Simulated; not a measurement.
# NiF2 (element-swapped structure): how the settings move a single-point run, part 2 of 3

How sensitive is a single-point run of NiF2 (element-swapped structure) to its settings? A reference run comes first, then four runs with altered input.

Reference level DFT PBEsol, plane waves, PAW, scalar-relativistic, collinear spin. The steps go on from the part before.

**4. Variant: hubbard.sites [{species: Ni, l: d, u_eff: 5.0}], hubbard.double_counting fll**

Input file input.yaml:

```yaml
crystal:
  lattice:
    - [4.72051069, 0.0, 0.0]
    - [0.0, 4.72051069, 0.0]
    - [0.0, 0.0, 3.10303562]
  atoms:
    - { symbol: Ni, position: [0.0, 0.0, 0.0], spin: 1.6 }
    - { symbol: Ni, position: [0.5, 0.5, 0.5], spin: -1.6 }
    - { symbol: F, position: [0.304, 0.304, 0.0] }
    - { symbol: F, position: [0.696, 0.696, 0.0] }
    - { symbol: F, position: [0.804, 0.196, 0.5] }
    - { symbol: F, position: [0.196, 0.804, 0.5] }
kpoints:
  mp_grid: { grid: [4, 4, 6], shift: [0, 0, 0] }
magnetization:
  spin_polarized: true
scf:
  occupations: { method: gaussian, width: 0.0179 }
hamiltonian:
  pseudopotentials: { kind: paw }
  xc: pbesol
  hubbard: { sites: [{ species: Ni, l: d, u_eff: 5.0 }], double_counting: fll }
basis:
  ecutwfc: 420
output:
  forces: true
  stress: true
  eigenvalues: true
```

On the command line:

```console
> dft run input.yaml --threads 1 --pin off --max-ram 2560MiB --backend cpu --events-out ev --progress --plain --runs-dir out
```

Output:

```text
Warning: RAYON_NUM_THREADS=1 ignored (pool sized by the plan → 1); use --threads N
Ni: projections on atomic orbitals take those of the free atom [Ne] 3s2 3p6 3d8 4s2, of charge +0.00 (hamiltonian.pseudopotentials.projection_atoms); the dataset's partial waves leave at most 1.6e-6 of an orbital's norm unspanned inside its sphere
F: projections on atomic orbitals take those of the free atom [He] 2s2 2p5, of charge +0.00 (hamiltonian.pseudopotentials.projection_atoms); the dataset's partial waves leave at most 1.6e-8 of an orbital's norm unspanned inside its sphere
Engine: dft, x86_64-unknown-linux-gnu
Pseudopotentials: kind: paw
Pseudopotential: Ni, paw, valence charge 18, recommended cutoff 420 eV (normal), Ni.paw
Pseudopotential: F, paw, valence charge 7, recommended cutoff 420 eV (normal), F.paw
Functional definition: PBEsol
  exchange = pbesol_x
  correlation = pbesol_c
Crystal: 6 atoms, lattice volume = 69.146 Å³
Basis set: ecut = 420 eV, 1363 PW (Γ), exchange–correlation on 64×64×48 points (8 copies of the dense FFT grid, shifted against one another)
Bands: 41, of which v1, the nominal top of the filled ones, is band 32 counted from 1 (31 counted from 0)
Symmetry: 8 space group operations
Space group: Cmmm (ITA 65), of the structure as read, at distance tolerance 4.1e-5 Å
Magnetic group: BNS 136.498 (UNI 1158), of the structure as read, at distance tolerance 4.1e-5 Å
k-points: 28 of 96
Non-local potential: Ni, projectors of the file, l = 0: 3, l = 1: 2, l = 2: 3, l = 3: 1
Non-local potential: F, projectors of the file, l = 0: 2, l = 1: 2, l = 2: 1
PAW form: soft (Blöchl's): semilocal exchange-correlation on the pseudo side does not see the compensation charge
PAW frozen core: Ni, regenerated for the run's functional, and the local potential with it (the file was generated under x = pbe(κ = 0.804, μ = 0.2195149727645171), c = pbe(β = 0.06672455060314922))
PAW frozen core: F, regenerated for the run's functional, and the local potential with it (the file was generated under x = pbe(κ = 0.804, μ = 0.2195149727645171), c = pbe(β = 0.06672455060314922))
PAW one-centre angular grid: Ni, 590 points (default); XC on 64 Gauss nodes
PAW one-centre angular grid: F, 110 points (default); XC on 64 Gauss nodes
Initial density: superposition of atomic densities (chi_scale 0.1, normalization cell, long waves kept (reshape's long-wave potential 0.03 eV rms))
Starting moments: Σ|m| = 3.2 μB on 2 of 6 sites
Starting magnetic order: altermagnet, d-wave, planar spin-momentum locking; spin-degenerate planes through Γ normal to [0 1 0], [1 0 0] of the run's lattice
Initial wavefunctions: pseudopotential atomic-orbital guess
Functional: x = pbesol(κ = 0.804, μ = 0.12345679012345678), c = pbesol(β = 0.046)
SCF iter   1: F=—  HF=-14840.318261 eV  |F-HF|=—  |Δ(HF+E_count)|=         —  Δρ=3.22e-1 (↑3.22e-1 ↓3.22e-1)  dr2=1.95e2  dr2_m=9.61e0  M=0.000 μB ∫|m|=0.425 μB  β_m=0.30  ethr=3.10e-3  ⟨swp⟩=5.7  Hψ=8709  notcnv=0
preconditioner: auto → Kerker (q_TF=auto, 2.693 Å⁻¹)  [metal: Δε(μ)=0.015 eV  Ē_g=16.923 eV  σ=0.018 eV  W_gap=0.40  n_scr=22 (ndim 8)  ℏωp=30.9 eV  f_vac=0.087  D(μ)=11.26/eV (n_scr^D=180)]
spin=Collinear: Kerker preconditioning applied to the charge; magnetization (m = ρ↑ − ρ↓) channel mixes plain (no charge-response kernel on spin).
SCF iter   2: F=—  HF=-14806.070524 eV  |F-HF|=—  |Δ(HF+E_count)|=    3.42e1  Δρ=6.14e-2 (↑6.14e-2 ↓6.14e-2)  dr2=5.50e0  dr2_m=5.45e-1  M=0.000 μB ∫|m|=2.703 μB  β_m=1.00  ethr=3.10e-3  ⟨swp⟩=4.0  Hψ=6510  notcnv=0  defer=168
preconditioner: auto → Resta (q_TF=auto, 2.693 Å⁻¹)  ε∞=5.0  [insulator: Δε(μ)=0.161 eV  Ē_g=15.458 eV  σ=0.018 eV  W_gap=0.69  n_scr=22 (ndim 8)  ℏωp=30.9 eV  f_vac=0.074  D(μ)=2.13/eV (n_scr^D=10)  ε∞_Penn≈5.0]
spin=Collinear: Resta preconditioning applied to the charge; magnetization (m = ρ↑ − ρ↓) channel mixes plain (no charge-response kernel on spin).
SCF iter   3: F=—  HF=-14805.416380 eV  |F-HF|=—  |Δ(HF+E_count)|=   6.54e-1  Δρ=4.85e-2 (↑4.85e-2 ↓4.85e-2)  dr2=1.65e0  dr2_m=5.74e-1  M=0.000 μB ∫|m|=3.313 μB  β_m=1.00  ethr=3.10e-3  ⟨swp⟩=2.7  Hψ=4202  notcnv=0  defer=186
SCF iter   4: F=—  HF=-14806.126156 eV  |F-HF|=—  |Δ(HF+E_count)|=   7.10e-1  Δρ=1.84e-2 (↑1.84e-2 ↓1.84e-2)  dr2=1.48e-1  dr2_m=1.65e-1  M=0.000 μB ∫|m|=3.573 μB  β_m=1.00  ethr=2.57e-3  ⟨swp⟩=3.0  Hψ=4466  notcnv=0  defer=186
SCF iter   5: F=—  HF=-14807.298465 eV  |F-HF|=—  |Δ(HF+E_count)|=    1.17e0  Δρ=1.67e-2 (↑1.67e-2 ↓1.67e-2)  dr2=2.99e-1  dr2_m=6.70e-2  M=0.000 μB ∫|m|=3.732 μB  β_m=1.00  ethr=2.32e-4  ⟨swp⟩=3.0  Hψ=4390  notcnv=0  defer=186
SCF iter   6: F=—  HF=-14807.961347 eV  |F-HF|=—  |Δ(HF+E_count)|=   6.63e-1  Δρ=8.95e-3 (↑8.95e-3 ↓8.95e-3)  dr2=9.72e-2  dr2_m=3.09e-3  M=0.000 μB ∫|m|=3.760 μB  β_m=0.30  ethr=2.32e-4  ⟨swp⟩=3.2  Hψ=4374  notcnv=0  defer=184
Mixer restart at iter 6: flushing history
spin-set hold released at iteration 6 (site moments contracting): the magnetisation degrees of freedom join the quasi-Newton model from the next iteration; the mixer history was flushed
SCF iter   7: F=—  HF=-14808.423056 eV  |F-HF|=—  |Δ(HF+E_count)|=   4.62e-1  Δρ=6.24e-3 (↑6.24e-3 ↓6.24e-3)  dr2=3.92e-2  dr2_m=7.79e-3  M=0.000 μB ∫|m|=3.785 μB  β_m=0.65  ethr=1.52e-4  ⟨swp⟩=2.1  Hψ=4410  notcnv=0  defer=184
SCF iter   8: F=—  HF=-14808.973269 eV  |F-HF|=—  |Δ(HF+E_count)|=   5.50e-1  Δρ=5.93e-3 (↑5.93e-3 ↓5.93e-3)  dr2=4.95e-2  dr2_m=5.00e-3  M=0.000 μB ∫|m|=3.853 μB  β_m=0.60  ethr=6.13e-5  ⟨swp⟩=3.0  Hψ=4776  notcnv=0  defer=184
SCF iter   9: F=—  HF=-14808.957238 eV  |F-HF|=—  |Δ(HF+E_count)|=   1.60e-2  Δρ=1.82e-3 (↑1.82e-3 ↓1.82e-3)  dr2=2.06e-3  dr2_m=7.33e-4  M=0.000 μB ∫|m|=3.846 μB  β_m=0.67  ethr=6.13e-5  ⟨swp⟩=3.0  Hψ=4779  notcnv=0  defer=184
SCF iter  10: F=—  HF=-14808.958476 eV  |F-HF|=—  |Δ(HF+E_count)|=   1.24e-3  Δρ=6.71e-4 (↑6.71e-4 ↓6.71e-4)  dr2=5.31e-4  dr2_m=1.02e-4  M=0.000 μB ∫|m|=3.844 μB  β_m=0.66  ethr=3.22e-6  ⟨swp⟩=2.0  Hψ=4264  notcnv=0  defer=184
SCF iter  11: F=—  HF=-14808.958471 eV  |F-HF|=—  |Δ(HF+E_count)|=   5.05e-6  Δρ=2.68e-4 (↑2.68e-4 ↓2.68e-4)  dr2=5.00e-5  dr2_m=1.18e-5  M=0.000 μB ∫|m|=3.843 μB  β_m=0.83  ethr=8.29e-7  ⟨swp⟩=2.0  Hψ=3282  notcnv=0  defer=184
SCF iter  12: F=—  HF=-14808.958531 eV  |F-HF|=—  |Δ(HF+E_count)|=   5.97e-5  Δρ=1.02e-4 (↑1.02e-4 ↓1.02e-4)  dr2=4.97e-6  dr2_m=3.20e-6  M=0.000 μB ∫|m|=3.843 μB  β_m=0.92  ethr=7.81e-8  ⟨swp⟩=2.0  Hψ=3882  notcnv=0  defer=184
SCF iter  13: F=—  HF=-14808.958540 eV  |F-HF|=—  |Δ(HF+E_count)|=   9.20e-6  Δρ=5.11e-5 (↑5.10e-5 ↓5.11e-5)  dr2=1.54e-6  dr2_m=5.71e-7  M=0.000 μB ∫|m|=3.843 μB  β_m=0.96  ethr=7.77e-9  ⟨swp⟩=2.0  Hψ=3904  notcnv=0  defer=184
SCF iter  14: F=-14808.958542 eV  HF=-14808.958542 eV  |F-HF|=2.46e-9  |Δ(HF+E_count)|=   2.39e-6  Δρ=7.75e-6 (↑6.74e-6 ↓7.75e-6)  dr2=7.01e-8  dr2_m=1.10e-8  M=0.000 μB ∫|m|=3.843 μB  ethr=1.56e-10  ⟨swp⟩=9.4  Hψ=12096  notcnv=0
SCF 1 converged in 14 iterations: F = -14808.958542 eV  dr2 = 7.01e-8
Symmetry: 4 space group operations
k-points: 40 of 96
Initial density: read from a saved state, or passed on in memory by an earlier SCF of this step, an earlier step, the calling program or the single point that the run made first
Starting moments: Σ|m| = 3.2 μB on 2 of 6 sites; this step starts from the density that it was given
Initial wavefunctions: those read from a saved state, or passed on in memory by an earlier step or the calling program
iter 1 solved again at ethr=1.09e-10 eV; its pass at ethr=1.56e-6 eV (dr2=7.00e-8 eV) is discarded
SCF iter   1: F=—  HF=-14808.958542 eV  |F-HF|=—  |Δ(HF+E_count)|=         —  Δρ=7.75e-6 (↑6.74e-6 ↓7.75e-6)  dr2=7.00e-8  dr2_m=1.10e-8  M=0.000 μB ∫|m|=3.843 μB  ethr=1.09e-10  ⟨swp⟩=1.0  Hψ=14264  notcnv=0
preconditioner: auto → Resta (q_TF=auto, 2.693 Å⁻¹)  ε∞=4.7  [insulator: Δε(μ)=4.235 eV  Ē_g=16.114 eV  σ=0.018 eV  W_gap=1.00  n_scr=22 (ndim 8)  ℏωp=30.9 eV  f_vac=0.163  D(μ)=0.00/eV (n_scr^D=0)  ε∞_Penn≈4.7]
spin=Collinear: Resta preconditioning applied to the charge; magnetization (m = ρ↑ − ρ↓) channel mixes plain (no charge-response kernel on spin).
an SCF along what the orbitals of the run's state read of its open shells (or to have them read: on a GPU, or by another smearing), with 4 of the crystal's symmetry operations given up (40 k-points in place of 28), reached no lower state that the run goes on to. This is no proof of a minimum
SCF converged after 14 iterations
Magnetization: 0.0000 μB (32.0000 up, 32.0000 down)
Absolute magnetization: 3.8435 μB (∫|ρ↑−ρ↓|, with the PAW one-centre terms)
Spin contamination: 1.9789 ħ² per cell (⟨S²⟩ above its minimum at these occupations)
Per-site moments (μB) at R_I (Å): [(1.7307136267699446, 0.8371466039862973), (-1.730715929637167, 0.8371466039862973), (-0.03005542495966902, 0.8371466039862973), (-0.030055424959668984, 0.8371466039862974), (0.030056819998675738, 0.8371466039862973), (0.030056819998675616, 0.8371466039862973)]
Free energy (F): -14808.958542 eV
Harris-Foulkes:  -14808.958542 eV  (|F-HF|=2.46e-9)
Internal energy: -14808.958542 eV  (E = F + TS)
E sigma→0 (E₀):  -14808.958542 eV
Fermi energy:    6.752337 eV
--- Per-component energies (eV) ---
  E_band       = -1124.792949
  E_kinetic    = 1366.621660
  E_local      = -11415.628363  (includes V_loc(G=0)·N_el)
  E_nonlocal   = 1584.021037
  E_hartree    = 4652.385913
  E_xc         = -473.569100
  E_vxc        = -611.205007  (∫ρ·V_xc dr)
  E_hubbard    = 1.041770  (on-site DFT+U / exact-exchange correction)
  E_vhub       = -38.942012  (the Hubbard potential's part of the band-sum identity)
  E_paw        = -3968.880206  (= ΣΔE_a)
  E_vpaw       = -1314.421278  (= ΣTr[D̂ρ^β])
  E_aug_tail   = 0.009718  (compensation charges beyond the density's cutoff)
  E_ewald      = -6555.525320
  E_core_change = 0.564348  (= ΣΔE_core)
  E_smearing   = -0.000000  (= −TS)
  E_closure    = -0.000000  (closes the sum)
  Σ components = -14808.958542   (vs F -14808.958542, Δ=0.00e0)
--- Forces (eV/Å), atoms counted from 1 ---
  atom   1  Ni    -0.00000000    -0.00000000     0.00000000
  atom   2  Ni     0.00000000     0.00000000     0.00000000
  atom   3  F      0.01489055     0.01489055     0.00000000
  atom   4  F     -0.01489055    -0.01489055     0.00000000
  atom   5  F      0.01489779    -0.01489779     0.00000000
  atom   6  F     -0.01489779     0.01489779     0.00000000
  max |Σ_I F_I| component: 1.73e-18 eV/Å
--- Stress (GPa, compression-positive) ---
       -3.620629      -0.000039       0.000000
       -0.000039      -3.620629       0.000000
        0.000000       0.000000      -4.227525
  P = ⅓ Tr σ = -3.8229 GPa (-38.229 kbar)
--- Band table (eV; the first three rows and the last of 56) ---
  k-point 0 ↑: bands = ["-97.9095", "-95.6717", "-58.5073", "-58.4061", "-58.3524", "-56.2725", "-56.2237", "-56.2072", "-16.8536", "-16.1098", "-16.0958", "-16.0520", "-1.2748", "-0.7695", "-0.7167", "0.1568", "1.3016", "1.5768", "1.5842", "1.7658", "1.7863", "2.3124", "2.5348", "2.6409", "2.7782", "2.8705", "3.3493", "3.3654", "3.7462", "4.0925", "4.1688", "4.6347", "9.2901", "9.4495", "9.4799", "15.0990", "15.1875", "15.9268", "18.4299", "19.2621", "20.2140"]
  k-point 1 ↑: bands = ["-97.9093", "-95.6715", "-58.5095", "-58.4059", "-58.3521", "-56.2749", "-56.2235", "-56.2068", "-16.7604", "-16.1199", "-16.0986", "-16.0342", "-1.0827", "-0.6528", "-0.6254", "0.3437", "0.9325", "1.0868", "1.7680", "1.7969", "1.8374", "2.2554", "2.3251", "2.3869", "2.5719", "2.7833", "3.4638", "3.6171", "3.7128", "4.0339", "4.0888", "4.3117", "9.2630", "9.3335", "10.3145", "15.8405", "15.9364", "16.0681", "18.5594", "19.3204", "19.4688"]
  k-point 2 ↑: bands = ["-97.9091", "-95.6713", "-58.5138", "-58.4056", "-58.3516", "-56.2799", "-56.2232", "-56.2062", "-16.5318", "-16.1430", "-16.1390", "-15.9989", "-0.8700", "-0.3841", "-0.1076", "0.5446", "0.5654", "0.8397", "1.0444", "1.3929", "1.9123", "2.1199", "2.2003", "2.2200", "2.3549", "2.9256", "3.3812", "3.6469", "3.7382", "3.7722", "3.9112", "4.1216", "9.1827", "9.1876", "12.2421", "15.9629", "17.4727", "17.5465", "18.0277", "18.6164", "19.0025"]
  k-point 27 ↓: bands = ["-97.9089", "-95.6713", "-58.5158", "-58.4054", "-58.3512", "-56.2826", "-56.2232", "-56.2061", "-16.2598", "-16.2398", "-16.1853", "-16.0150", "-0.6414", "-0.2883", "-0.2601", "-0.0563", "-0.0216", "0.1793", "1.5486", "1.6431", "1.8995", "2.0028", "2.3922", "2.4348", "2.7977", "3.3014", "3.4832", "3.5361", "3.5409", "3.7647", "3.9476", "3.9570", "9.1380", "9.3034", "14.5618", "14.8969", "16.6994", "16.7280", "17.7441", "17.7640", "17.9218"]
Occupation matrices written to <dir>
```

It took 15 s on 1 thread of Intel Xeon Platinum 8488C (Sapphire Rapids), shared host; peak memory 0.72 GiB.

Changing the Hubbard U moves the energy by +219.8 meV/atom, and the pressure goes from -6.5 to -3.8 GPa, the gap on the mesh goes from 1.05 to 4.24 eV and the absolute moment goes from 3.63 to 3.84 μB. The U term adds an energy of its own, so the shift says nothing about which run is better. U shifts the shell's levels, filled ones down and empty ones up, which widens the gap here and enlarges the moments. Cost: 14 SCF cycles against 13, 15 s against 9.1 s.

(Continued in part 3 of 3.)
